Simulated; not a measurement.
# LaCo2B2 (ThCr2Si2 type): response to moved atoms and strain

Aim: move atoms of LaCo2B2 (ThCr2Si2 type) or strain its cell, and read the forces, the stress and the rise in energy.

Method: DFT PBE, scalar-relativistic, plane waves, PAW.

2 further runs of the same task are left out: 2 that didn't finish.

## 1. The starting structure

The structure is tetragonal, space group I4/mmm (No. 139). The conventional cell has a = 3.597 Å, b = 3.597 Å, c = 10.265 Å, α = 90.00°, β = 90.00°, γ = 90.00°. La (site symmetry 4/mmm) has 10 B at 3.07 to 3.42 Å and 8 Co at 3.13 Å as nearest neighbours. Around Co (site symmetry -4m2) lie 4 B at 1.99 Å. Around B (site symmetry 4mm) lie 4 Co at 1.99 Å.

Structure file:

```
CELL_PARAMETERS angstrom
-1.79858 1.79858 5.13272
1.79858 -1.79858 5.13272
1.79858 1.79858 -5.13272
ATOMIC_POSITIONS crystal
La 0.00000 0.00000 0.00000
Co 0.75000 0.25000 0.50000
Co 0.25000 0.75000 0.50000
B 0.33293 0.33293 0.00000
B 0.66707 0.66707 0.00000
```

An earlier run at PBE left this cell at 13.283 Å³/atom and 0.00 GPa (10×10×10 mesh).

The changes: atom 5 (B) moved 0.02 Å along z; atom 1 (La) moved 0.08 Å along y; strain e2 = -0.02, atoms carried along; strain e2 = +0.03, atoms carried along; all atoms moved at random (σ = 0.03 Å), cell strained at random (1 %); all atoms moved at random (σ = 0.15 Å), cell strained at random (1 %).

## 2. Atom 5 (B) moved 0.02 Å along z

Input file input.yaml:

```yaml
crystal:
  lattice:
    - [-1.7985788348, 1.7985788348, 5.1327220262]
    - [1.7985788348, -1.7985788348, 5.1327220262]
    - [1.7985788348, 1.7985788348, -5.1327220262]
  atoms:
    - { symbol: La, position: [0.0, 0.0, 0.0] }
    - { symbol: Co, position: [0.75, 0.25, 0.5], spin: 0.05 }
    - { symbol: Co, position: [0.25, 0.75, 0.5], spin: 0.05 }
    - { symbol: B, position: [0.332932679, 0.332932679, 0.0] }
    - { symbol: B, position: [0.669015605, 0.669015605, 0.0] }
basis:
  ecutwfc: 420
  ecutrho_ratio: 4
kpoints:
  mp_grid: { grid: [10, 10, 10] }
hamiltonian:
  xc: pbe
scf:
  occupations: { method: gaussian, width: 0.05 }
  lower_state_search: "off"
output:
  forces: true
  stress: true
  eigenvalues: true
  populations: true
  write_density: true
  write_potential: true
  elf: true
  volumetric_format: npy
magnetization:
  spin_polarized: true
checkpoint:
  read: start.run
  write: ck
  compress: false
  write_wavefunctions: false
  write_every: 100000
```

start.run holds the converged state of the cell before the atoms were moved.

The run is started by

```console
$ dft run input.yaml --threads 4 --pin off --max-ram 8192MiB --backend cpu --events-out ev --progress --plain --runs-dir out
```

Log (excerpt; [...] marks lines left out):

```text
Warning: checkpoint.read: the run can stay near the saved state's solution: 1 site(s) moved relative to the saved geometry (max |Δs| = 1.948e-3 fractional); the SCF starts from the saved state under `checkpoint.density_extrapolation: transplant`, in force with no word given. A run without [...]
Warning: checkpoint.read: basis.fft_grid_basis: the saved state records [[1, 0, 1], [0, 1, 1], [0, 0, 1]]; without it this run's FFT boxes would lie on [[1, 0, 0], [0, 1, 0], [0, 0, 1]]; this run lays them on the saved basis, on which the saved density and orbitals are stored
Warning: RAYON_NUM_THREADS=4 ignored (pool sized by the plan → 4); use --threads N
La: projections on atomic orbitals take those of the free atom [Kr 4d10] 4f0 5s2 5p6 5d1 6s2, of charge +0.00 (hamiltonian.pseudopotentials.projection_atoms); the dataset's partial waves leave at most 1.9e-5 of an orbital's norm unspanned inside its sphere
[...]
Pseudopotentials: kind: paw
Pseudopotential: La, paw, valence charge 11, recommended cutoff 420 eV (normal), La.paw
Pseudopotential: Co, paw, valence charge 17, recommended cutoff 420 eV (normal), Co.paw
Pseudopotential: B, paw, valence charge 3, recommended cutoff 420 eV (normal), B.paw
Functional definition: PBE
[...]
Crystal: 5 atoms, lattice volume = 66.415 Å³
Basis set: ecut = 420 eV, 1301 PW (Γ), FFT grids on a1+a3, a2+a3, a3, exchange–correlation on 50×50×80 points (8 copies of the dense FFT grid, shifted against one another)
Bands: 31, of which v1, the nominal top of the filled ones, is band 26 counted from 1 (25 counted from 0)
Symmetry: 8 space group operations
Space group: I4mm (ITA 107), of the structure as read, at distance tolerance 4.0e-5 Å
Magnetic group: BNS 107.227 (UNI 887), of the structure as read, at distance tolerance 4.0e-5 Å
k-points: 102 of 1000 (time reversal used)
[...]
SCF iter   8: F=-16816.645174 eV  HF=-16816.645174 eV  |F-HF|=4.28e-9  |Δ(HF+E_count)|=   5.82e-8  Δρ=2.16e-6 (↑2.16e-6 ↓2.16e-6)  dr2=7.91e-9  dr2_m=7.93e-17  M=0.000 μB ∫|m|=0.000 μB  ethr=1.96e-10  ⟨swp⟩=7.7  Hψ=42590  notcnv=0
WARN: the starting moments were not kept: the SCF closed with an absolute magnetisation of 1.2e-8 μB, where they sum to 0.1 μB in size (2 sites). That is at most 0.1 of that sum. Measured as dr2_m measures the in/out step, that magnetisation stands 2.0e-17 eV from none, at or under the [...]
SCF converged after 8 iterations
Magnetization: 0.0000 μB (25.5000 up, 25.5000 down)
Absolute magnetization: 0.0000 μB (∫|ρ↑−ρ↓|, with the PAW one-centre terms)
Spin contamination: 0.0000 ħ² per cell (⟨S²⟩ above its minimum at these occupations)
Per-site moments (μB) at R_I (Å): [(2.124039130863081e-9, 1.2654452614254588), (-1.550614639048895e-9, 0.8173345107226384), (-1.550614719932442e-9, 0.8173345107226384), (-9.917811931041487e-11, 0.8208301153044637), (-3.9817519508568403e-10, 0.8173345107226384)]
Free energy (F): -16816.645174 eV
[...]
E sigma→0 (E₀):  -16816.643832 eV
Entropy (-TS):   -0.002682 eV (-0.536 meV/atom)
Fermi energy:    14.270722 eV
[...]
--- Forces (eV/Å), atoms counted from 1 ---
  atom   1  La     0.00000000    -0.00000000     0.00909833
  atom   2  Co    -0.00000000     0.00000000     0.06945863
  atom   3  Co     0.00000000     0.00000000     0.06945863
  atom   4  B     -0.00000000    -0.00000000     0.03019117
  atom   5  B      0.00000000     0.00000000    -0.17822092
[...]
--- Stress (GPa, compression-positive) ---
        0.344405       0.000000      -0.000000
        0.000000       0.344405       0.000000
       -0.000000       0.000000       0.372006
  P = ⅓ Tr σ = 0.3536 GPa (3.536 kbar)
--- Band table (eV; the first three rows and the last of 204) ---
[...]
--- Löwdin populations: 5 sites ---
  site symbol       q [e]    m [muB]
     0     La     10.6683     0.0000
     1     Co     16.3438    -0.0000
     2     Co     16.3438    -0.0000
     3      B      3.7111     0.0000
     4      B      3.7140    -0.0000
  spilling = 0.004293 (of n_electrons = 51.000000)
```

Wall time 9.3 s (4 threads of Intel Xeon Platinum 8488C (Sapphire Rapids), shared host); peak memory 0.67 GiB.

This gives: volume 13.283 Å³/atom, pressure 0.35 GPa, metallic, no moment left.

Forces on the atoms, as numbers:

| atom | x (eV/Å) | y (eV/Å) | z (eV/Å) |
| --- | --- | --- | --- |
| La1 | 0.000 | 0.000 | 0.009 |
| Co2 | 0.000 | 0.000 | 0.069 |
| Co3 | 0.000 | 0.000 | 0.069 |
| B4 | 0.000 | 0.000 | 0.030 |
| B5 | 0.000 | 0.000 | -0.178 |

The maps below are laid out on this run's own conventional cell (a, b, c = 3.597, 3.597, 10.265 Å).

Density in a lattice plane of the grid's cell (edges 3.60 and 10.27 Å, at 0.000 of the third edge), which holds La and Co and B.

Ten even steps from ' ' (0.08 e/Å³) to '@' (47.91 e/Å³):
```
                
                
                
        ..      
      ::@@::    
        ..      
                
                
                
                
                
                
                
        ..      
      ::@@::    
        ..      
                
                
                
                
```
Columns run along the first of these edges and rows up along the second, over one cell in 8 and 20 even steps from the bottom left corner. Atoms in the plane (fractional): La at (0.00, 0.00), Co at (0.50, 0.75), Co at (0.50, 0.25), B at (0.00, 0.67), B at (0.00, 0.33).

ELF in the same plane.

Values, 12 rows by 6 columns:
```
0.82 0.68 0.14 0.22 0.14 0.68
0.12 0.17 0.17 0.20 0.17 0.17
0.56 0.42 0.42 0.97 0.42 0.42
0.01 0.64 0.29 0.20 0.29 0.65
0.71 0.68 0.36 0.22 0.36 0.68
0.43 0.27 0.07 0.04 0.07 0.27
0.70 0.67 0.35 0.22 0.35 0.67
0.01 0.65 0.29 0.20 0.29 0.64
0.57 0.43 0.42 0.97 0.42 0.43
0.12 0.17 0.17 0.20 0.17 0.17
0.82 0.68 0.14 0.22 0.14 0.68
0.03 0.75 0.50 0.04 0.50 0.75
```
Columns run along the first of these edges and rows up along the second, over one cell in 6 and 12 even steps from the bottom left corner. Atoms in the plane (fractional): La at (0.00, 0.00), Co at (0.50, 0.75), Co at (0.50, 0.25), B at (0.00, 0.67), B at (0.00, 0.33).

Both are smooth fields of the valence electrons: close to the nuclei they are not physical.

Maxima of ELF outside the ion cores: 0.73 beside B, off the lines to its neighbours, 0.9 Å from B.

## 3. Atom 1 (La) moved 0.08 Å along y

input.yaml, as its differences from that of step 2:

```diff
@@ -6,3 +6,3 @@
   atoms:
-    - { symbol: La, position: [0.0, 0.0, 0.0] }
+    - { symbol: La, position: [0.0222397813, 0.0, 0.0222397813] }
     - { symbol: Co, position: [0.75, 0.25, 0.5], spin: 0.05 }
@@ -10,3 +10,3 @@
     - { symbol: B, position: [0.332932679, 0.332932679, 0.0] }
-    - { symbol: B, position: [0.669015605, 0.669015605, 0.0] }
+    - { symbol: B, position: [0.667067321, 0.667067321, 0.0] }
 basis:
@@ -26,6 +26,2 @@
   populations: true
-  write_density: true
-  write_potential: true
-  elf: true
-  volumetric_format: npy
 magnetization:
```

start.run holds the converged state of the cell before the atoms were moved.

The run is started by

```console
$ dft run input.yaml --threads 4 --pin off --max-ram 8192MiB --backend cpu --events-out ev --progress --plain --runs-dir out
```

Log (excerpt; [...] marks lines left out):

```text
Warning: checkpoint.read: the run can stay near the saved state's solution: 1 site(s) moved relative to the saved geometry (max |Δs| = 2.224e-2 fractional); the SCF starts from the saved state under `checkpoint.density_extrapolation: transplant`, in force with no word given. A run without [...]
Warning: RAYON_NUM_THREADS=4 ignored (pool sized by the plan → 4); use --threads N
[...]
La: projections on atomic orbitals take those of the free atom [Kr 4d10] 4f0 5s2 5p6 5d1 6s2, of charge +0.00 (hamiltonian.pseudopotentials.projection_atoms); the dataset's partial waves leave at most 1.9e-5 of an orbital's norm unspanned inside its sphere
[...]
[... 5 set-up lines as earlier in the session ...]
[...]
Crystal: 5 atoms, lattice volume = 66.415 Å³
[...]
WARN: the starting moments were not kept: the SCF closed with an absolute magnetisation of 1.0e-7 μB, where they sum to 0.1 μB in size (2 sites). That is at most 0.1 of that sum. Measured as dr2_m measures the in/out step, that magnetisation stands 4.5e-15 eV from none, at or under the [...]
Spin contamination: 0.0000 ħ² per cell (⟨S²⟩ above its minimum at these occupations)
Per-site moments (μB) at R_I (Å): [(1.1895797460121784e-8, 1.24638453173998), (-2.4848464426493468e-8, 0.8208301153044637), (-2.4848464152650105e-8, 0.8208301153044637), (2.758007104689112e-9, 0.8208301153044637), (2.7580071583062933e-9, 0.8208301153044637)]
Free energy (F): -16816.634901 eV
[...]
E sigma→0 (E₀):  -16816.633577 eV
Entropy (-TS):   -0.002648 eV (-0.530 meV/atom)
Fermi energy:    14.252332 eV
[...]
--- Forces (eV/Å), atoms counted from 1 ---
  atom   1  La     0.00000000    -0.30239234     0.00000000
  atom   2  Co     0.00000000     0.05317354     0.00358325
  atom   3  Co     0.00000000     0.05317354    -0.00358325
  atom   4  B      0.00000000     0.09805012    -0.00794918
  atom   5  B      0.00000000     0.09805012     0.00794918
[...]
--- Stress (GPa, compression-positive) ---
        0.070530       0.000000       0.000000
        0.000000       0.004944       0.000000
        0.000000       0.000000       0.171966
  P = ⅓ Tr σ = 0.0825 GPa (0.825 kbar)
--- Band table (eV; the first three rows and the last of 342) ---
[...]
--- Löwdin populations: 5 sites ---
  site symbol       q [e]    m [muB]
     0     La     10.6704     0.0000
     1     Co     16.3433    -0.0000
     2     Co     16.3433    -0.0000
     3      B      3.7117     0.0000
     4      B      3.7117     0.0000
  spilling = 0.004307 (of n_electrons = 51.000000)
```

It took 16 s on 4 threads of Intel Xeon Platinum 8488C (Sapphire Rapids), shared host; peak memory 0.85 GiB.

In short: volume 13.283 Å³/atom, pressure 0.08 GPa, metallic, no moment left.

Forces on the atoms, as numbers:

| atom | x (eV/Å) | y (eV/Å) | z (eV/Å) |
| --- | --- | --- | --- |
| La1 | 0.000 | -0.302 | 0.000 |
| Co2 | 0.000 | 0.053 | 0.004 |
| Co3 | 0.000 | 0.053 | -0.004 |
| B4 | 0.000 | 0.098 | -0.008 |
| B5 | 0.000 | 0.098 | 0.008 |

## 4. Strain e2 = -0.02, atoms carried along

Input file input.yaml:

```yaml
crystal:
  lattice:
    - [-1.7985788348, 1.7626072581, 5.1327220262]
    - [1.7985788348, -1.7626072581, 5.1327220262]
    - [1.7985788348, 1.7626072581, -5.1327220262]
  atoms:
    - { symbol: La, position: [0.0, 0.0, 0.0] }
    - { symbol: Co, position: [0.75, 0.25, 0.5], spin: 0.05 }
    - { symbol: Co, position: [0.25, 0.75, 0.5], spin: 0.05 }
    - { symbol: B, position: [0.332932679, 0.332932679, 0.0] }
    - { symbol: B, position: [0.667067321, 0.667067321, 0.0] }
basis:
  ecutwfc: 420
  ecutrho_ratio: 4
kpoints:
  mp_grid: { grid: [10, 10, 10] }
hamiltonian:
  xc: pbe
scf:
  occupations: { method: gaussian, width: 0.05 }
output:
  forces: true
  stress: true
  eigenvalues: true
  populations: true
magnetization:
  spin_polarized: true
```

The run is started by

```console
$ dft run input.yaml --threads 4 --pin off --max-ram 8192MiB --backend cpu --events-out ev --progress --plain --runs-dir out
```

Log (excerpt; [...] marks lines left out):

```text
Warning: RAYON_NUM_THREADS=4 ignored (pool sized by the plan → 4); use --threads N
[...]
La: projections on atomic orbitals take those of the free atom [Kr 4d10] 4f0 5s2 5p6 5d1 6s2, of charge +0.00 (hamiltonian.pseudopotentials.projection_atoms); the dataset's partial waves leave at most 1.9e-5 of an orbital's norm unspanned inside its sphere
[...]
[... 5 set-up lines as earlier in the session ...]
[...]
Crystal: 5 atoms, lattice volume = 65.087 Å³
Basis set: ecut = 420 eV, 1283 PW (Γ), FFT grids on a1+a3, a2+a3, a3, exchange–correlation on 48×50×80 points (8 copies of the dense FFT grid, shifted against one another)
Bands: 31, of which v1, the nominal top of the filled ones, is band 26 counted from 1 (25 counted from 0)
[... 1 set-up line as earlier in the session ...]
[...]
WARN: the starting moments were not kept: the SCF closed with an absolute magnetisation of 2.4e-6 μB, where they sum to 0.1 μB in size (2 sites). That is at most 0.1 of that sum. Measured as dr2_m measures the in/out step, that magnetisation stands 3.1e-12 eV from none, at or under the [...]
Free energy (F): -16816.618919 eV
[...]
E sigma→0 (E₀):  -16816.617538 eV
Entropy (-TS):   -0.002761 eV (-0.552 meV/atom)
Fermi energy:    14.582329 eV
[...]
--- Forces (eV/Å), atoms counted from 1 ---
  atom   1  La     0.00000000    -0.00000000     0.00000000
  atom   2  Co    -0.00000000    -0.00000000    -0.12194249
  atom   3  Co     0.00000000     0.00000000     0.12194249
  atom   4  B      0.00000000    -0.00000000     0.15794597
  atom   5  B     -0.00000000     0.00000000    -0.15794597
[...]
--- Stress (GPa, compression-positive) ---
        2.109198      -0.000000       0.000000
       -0.000000       6.884754      -0.000000
        0.000000      -0.000000       2.253037
  P = ⅓ Tr σ = 3.7490 GPa (37.490 kbar)
--- Band table (eV; the first three rows and the last of 342) ---
[...]
--- Löwdin populations: 5 sites ---
  site symbol       q [e]    m [muB]
     0     La     10.6868    -0.0000
     1     Co     16.3419     0.0000
     2     Co     16.3419     0.0000
     3      B      3.7054    -0.0000
     4      B      3.7054    -0.0000
  spilling = 0.004286 (of n_electrons = 51.000000)
```

It took 13 s on 4 threads of Intel Xeon Platinum 8488C (Sapphire Rapids), shared host; peak memory 0.86 GiB.

Result: volume 13.017 Å³/atom, pressure 3.75 GPa, metallic, no moment left.

Forces on the atoms, as numbers:

| atom | x (eV/Å) | y (eV/Å) | z (eV/Å) |
| --- | --- | --- | --- |
| Co2 | 0.000 | 0.000 | -0.122 |
| Co3 | 0.000 | 0.000 | 0.122 |
| B4 | 0.000 | 0.000 | 0.158 |
| B5 | 0.000 | 0.000 | -0.158 |

## 5. Strain e2 = +0.03, atoms carried along

input.yaml, as its differences from that of step 4:

```diff
@@ -2,5 +2,5 @@
   lattice:
-    - [-1.7985788348, 1.7626072581, 5.1327220262]
-    - [1.7985788348, -1.7626072581, 5.1327220262]
-    - [1.7985788348, 1.7626072581, -5.1327220262]
+    - [-1.7985788348, 1.8525361998, 5.1327220262]
+    - [1.7985788348, -1.8525361998, 5.1327220262]
+    - [1.7985788348, 1.8525361998, -5.1327220262]
   atoms:
```

The run is started by

```console
$ dft run input.yaml --threads 4 --pin off --max-ram 8192MiB --backend cpu --events-out ev --progress --plain --runs-dir out
```

Log (excerpt; [...] marks lines left out):

```text
Warning: RAYON_NUM_THREADS=4 ignored (pool sized by the plan → 4); use --threads N
[...]
La: projections on atomic orbitals take those of the free atom [Kr 4d10] 4f0 5s2 5p6 5d1 6s2, of charge +0.00 (hamiltonian.pseudopotentials.projection_atoms); the dataset's partial waves leave at most 1.9e-5 of an orbital's norm unspanned inside its sphere
[...]
[... 5 set-up lines as earlier in the session ...]
[...]
Crystal: 5 atoms, lattice volume = 68.408 Å³
Basis set: ecut = 420 eV, 1337 PW (Γ), FFT grids on a1+a3, a2+a3, a3, exchange–correlation on 50×50×80 points (8 copies of the dense FFT grid, shifted against one another)
Bands: 31, of which v1, the nominal top of the filled ones, is band 26 counted from 1 (25 counted from 0)
[... 1 set-up line as earlier in the session ...]
[...]
WARN: the starting moments were not kept: the SCF closed with an absolute magnetisation of 1.9e-6 μB, where they sum to 0.1 μB in size (2 sites). That is at most 0.1 of that sum. Measured as dr2_m measures the in/out step, that magnetisation stands 2.1e-12 eV from none, at or under the [...]
Free energy (F): -16816.589296 eV
[...]
E sigma→0 (E₀):  -16816.587998 eV
Entropy (-TS):   -0.002596 eV (-0.519 meV/atom)
Fermi energy:    13.779173 eV
[...]
--- Forces (eV/Å), atoms counted from 1 ---
  atom   1  La     0.00000000     0.00000000     0.00000000
  atom   2  Co     0.00000000     0.00000000     0.12544877
  atom   3  Co     0.00000000     0.00000000    -0.12544877
  atom   4  B      0.00000000     0.00000000    -0.18079206
  atom   5  B      0.00000000     0.00000000     0.18079206
[...]
--- Stress (GPa, compression-positive) ---
       -2.748350       0.000000       0.000000
        0.000000      -8.975395       0.000000
        0.000000       0.000000      -2.651548
  P = ⅓ Tr σ = -4.7918 GPa (-47.918 kbar)
--- Band table (eV; the first three rows and the last of 342) ---
[...]
--- Löwdin populations: 5 sites ---
  site symbol       q [e]    m [muB]
     0     La     10.6469    -0.0000
     1     Co     16.3462     0.0000
     2     Co     16.3462     0.0000
     3      B      3.7195    -0.0000
     4      B      3.7195    -0.0000
  spilling = 0.004346 (of n_electrons = 51.000000)
```

Run time: 13 s. Hardware: 4 threads of Intel Xeon Platinum 8488C (Sapphire Rapids), shared host; peak memory 0.87 GiB.

This gives: volume 13.682 Å³/atom, pressure -4.79 GPa, a metal on this mesh, no moment left.

Forces on the atoms, as numbers:

| atom | x (eV/Å) | y (eV/Å) | z (eV/Å) |
| --- | --- | --- | --- |
| Co2 | 0.000 | 0.000 | 0.125 |
| Co3 | 0.000 | 0.000 | -0.125 |
| B4 | 0.000 | 0.000 | -0.181 |
| B5 | 0.000 | 0.000 | 0.181 |

[end of part 1 of 2]
